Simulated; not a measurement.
# H started on a S site in 1T monolayer SiS2, 48 atoms

These are results of DFT, PBEsol, PAW, plane waves, not measurements.

Command:

```sh
dft run in.yaml --threads 8 --pin off --max-ram 118750MiB --runs-dir r --events-out ev --progress --plain --backend cuda --devices 0,
```

The input less its lattice and atoms (starting moments on atoms near the defect: 1 μB in all):

```yaml
kpoints:
  mp_grid: { grid: [1, 1, 1] }
hamiltonian:
  xc: pbesol
magnetization:
  spin_polarized: true
scf:
  occupations: { method: fermi_dirac, width: 0.01 }
relax:
  f_tol: 0.03
  max_steps: 80
  escape_saddle: false
  adjacent_minimum: "off"
output:
  forces: true
  eigenvalues: true
  populations: true
```

Start:

```
Si S H
1.0
    13.05714    0.00000    0.00000
    -6.52857   11.30781    0.00000
     0.00000    0.00000   18.00000
Si S H
16 31 1
Direct
  0.99940 0.00062 0.49907
  0.99651 0.24914 0.50080
  0.00256 0.50050 0.49894
  0.00067 0.74873 0.49899
  0.25129 0.99905 0.49951
  0.25195 0.25035 0.49961
  0.25242 0.50094 0.50066
  0.24873 0.74993 0.50291
  0.49961 0.00214 0.50094
  0.50182 0.24959 0.49850
  0.49819 0.49482 0.49991
  0.49725 0.75008 0.50036
  0.74779 0.99958 0.50064
  0.75080 0.25009 0.49988
  0.74958 0.49904 0.50047
  0.74742 0.74651 0.50108
  0.08653 0.16699 0.57252
  0.08403 0.41890 0.57241
  0.08238 0.66492 0.57544
  0.08013 0.91298 0.57292
  0.33383 0.16676 0.57382
  0.32994 0.66620 0.57272
  0.33361 0.91836 0.57278
  0.58224 0.16602 0.57160
  0.58268 0.41686 0.57363
  0.58621 0.66832 0.57391
  0.58352 0.91628 0.57310
  0.83352 0.16828 0.57266
  0.83415 0.41578 0.57464
  0.83044 0.66804 0.57633
  0.83293 0.91658 0.57198
  0.16736 0.08548 0.42421
  0.16867 0.33433 0.42563
  0.16575 0.58066 0.42634
  0.16883 0.83324 0.42786
  0.41943 0.08500 0.42567
  0.41650 0.33515 0.42716
  0.41894 0.58203 0.42797
  0.42228 0.83864 0.42525
  0.66624 0.08132 0.42672
  0.66891 0.33419 0.42581
  0.66865 0.58108 0.42599
  0.66544 0.83223 0.42499
  0.91264 0.08240 0.42509
  0.91526 0.33122 0.42669
  0.91648 0.58363 0.42606
  0.91415 0.83158 0.42606
  0.33223 0.41539 0.57330
```

Steps:

```json
{"step": "start", "energy less the first (eV)": "0.000", "largest force component (eV/Å)": "1.442"}
{"step": "1", "energy less the first (eV)": "-0.719", "largest force component (eV/Å)": "0.915"}
{"step": "2", "energy less the first (eV)": "-1.002", "largest force component (eV/Å)": "0.330"}
{"step": "3", "energy less the first (eV)": "-1.058", "largest force component (eV/Å)": "0.181"}
{"step": "4", "energy less the first (eV)": "-1.082", "largest force component (eV/Å)": "0.228"}
{"step": "5", "energy less the first (eV)": "-1.102", "largest force component (eV/Å)": "0.210"}
{"step": "6", "energy less the first (eV)": "-1.132", "largest force component (eV/Å)": "0.359"}
{"step": "7", "energy less the first (eV)": "-1.189", "largest force component (eV/Å)": "0.313"}
{"step": "8", "energy less the first (eV)": "-1.227", "largest force component (eV/Å)": "0.345"}
{"step": "9", "energy less the first (eV)": "-1.281", "largest force component (eV/Å)": "0.203"}
{"step": "10", "energy less the first (eV)": "-1.302", "largest force component (eV/Å)": "0.128"}
{"step": "11", "energy less the first (eV)": "-1.309", "largest force component (eV/Å)": "0.056"}
{"step": "12", "energy less the first (eV)": "-1.309", "largest force component (eV/Å)": "0.056"}
{"step": "13", "energy less the first (eV)": "-1.312", "largest force component (eV/Å)": "0.026"}
```

A structure on the way, about -1.00 eV from the start:

```
Si S H
1.0
    13.05714    0.00000    0.00000
    -6.52857   11.30781    0.00000
     0.00000    0.00000   18.00000
Si S H
16 31 1
Direct
  0.99950 0.99948 0.49906
  0.99841 0.24924 0.50052
  0.00164 0.50042 0.49984
  0.99979 0.75020 0.49972
  0.24953 0.99940 0.49956
  0.24744 0.24497 0.49851
  0.24784 0.50170 0.49915
  0.24913 0.74975 0.50148
  0.50034 0.00042 0.50008
  0.50106 0.24877 0.49990
  0.50351 0.50042 0.49968
  0.50052 0.75130 0.50046
  0.74890 0.99908 0.49984
  0.75100 0.25015 0.50010
  0.75003 0.50030 0.50060
  0.74910 0.74862 0.50080
  0.08651 0.16905 0.57318
  0.08315 0.41503 0.57422
  0.08311 0.66627 0.57328
  0.08141 0.91578 0.57227
  0.33444 0.17093 0.57353
  0.33400 0.66685 0.57403
  0.33408 0.91702 0.57327
  0.58339 0.16643 0.57277
  0.57834 0.41358 0.57448
  0.58142 0.66474 0.57396
  0.58202 0.91566 0.57357
  0.83426 0.16823 0.57331
  0.83373 0.41559 0.57320
  0.83265 0.66791 0.57349
  0.83391 0.91669 0.57288
  0.16626 0.08395 0.42552
  0.17036 0.33331 0.42933
  0.16671 0.58422 0.42657
  0.16697 0.83121 0.42737
  0.41819 0.08502 0.42674
  0.41465 0.33509 0.42971
  0.41699 0.58014 0.43029
  0.41623 0.83227 0.42790
  0.66648 0.08424 0.42731
  0.66668 0.33276 0.42737
  0.66616 0.58272 0.42693
  0.66496 0.82947 0.42719
  0.91864 0.08500 0.42697
  0.91780 0.33358 0.42733
  0.91878 0.58445 0.42774
  0.91538 0.83233 0.42706
  0.33448 0.41617 0.55147
```

End:

```xyz
48
Lattice="13.0571 0.0000 0.0000 -6.5286 11.3078 0.0000 0.0000 0.0000 18.0000" Properties=species:S:1:pos:R:3 pbc="T T T"
Si    6.5082   11.2697    8.9794
Si   -1.6256    2.8283    9.0159
Si    9.7581    5.6502    8.9867
Si    8.1421    8.4664    8.9877
Si   -3.2525   11.2737    8.9858
Si    1.6646    2.6324    8.8171
Si   -0.1289    5.7673    8.8398
Si   -1.6474    8.4983    8.9931
Si    0.0031   11.3067    9.0383
Si    4.9083    2.8235    9.0380
Si    3.2049    5.6211    9.1003
Si    1.6388    8.4872    9.0359
Si    9.7910    0.0009    9.0350
Si    8.1634    2.8210    9.0380
Si    6.4987    5.6468    9.0317
Si    4.8766    8.4562    9.0307
S     0.0730    1.9209   10.2755
S    -1.5867    4.7397   10.2836
S    -3.2586    7.5269   10.2891
S    -4.9198   10.3693   10.2821
S     3.2012    1.9234   10.2981
S    -0.0185    7.4998   10.3055
S    -1.6422   10.3478   10.3365
S     6.5308    1.8681   10.3557
S     4.8711    4.6865   10.3700
S     3.2513    7.5357   10.3698
S     1.6079   10.3640   10.3513
S     9.8045    1.9046   10.3435
S     8.1763    4.7093   10.3336
S     6.5179    7.5449   10.3285
S     4.9143   10.3657   10.3317
S     1.6156    0.8442    7.5783
S     0.0849    3.7924    7.7161
S    -1.7121    6.6279    7.5970
S    -3.2514    9.4036    7.6730
S     4.9174    0.9383    7.7174
S     3.2498    3.7620    7.7119
S     1.6402    6.5935    7.7141
S    -0.0038    9.4259    7.7158
S     8.1580    0.9523    7.7300
S     6.5367    3.7522    7.7252
S     4.8283    6.5606    7.7455
S     3.2666    9.4094    7.7223
S    11.4460    0.9478    7.6989
S     9.7982    3.7699    7.7000
S     8.1382    6.5806    7.6876
S     6.4855    9.3900    7.6848
H     2.0547    4.9744    9.9578
```

Self-consistency was reached.

Time: 28 s of wall time on one NVIDIA GB300 with 8 processor threads, on a host shared with other runs; peak host memory 2.4 GiB.

Question: How much energy did the relaxation gain, and which atom moved most?

Answer: 1.31 eV in 13 steps, from a start with small random displacements; atom 48 (H) moved 0.63 Å, the median atom 0.05 Å (drift of the whole cell removed).
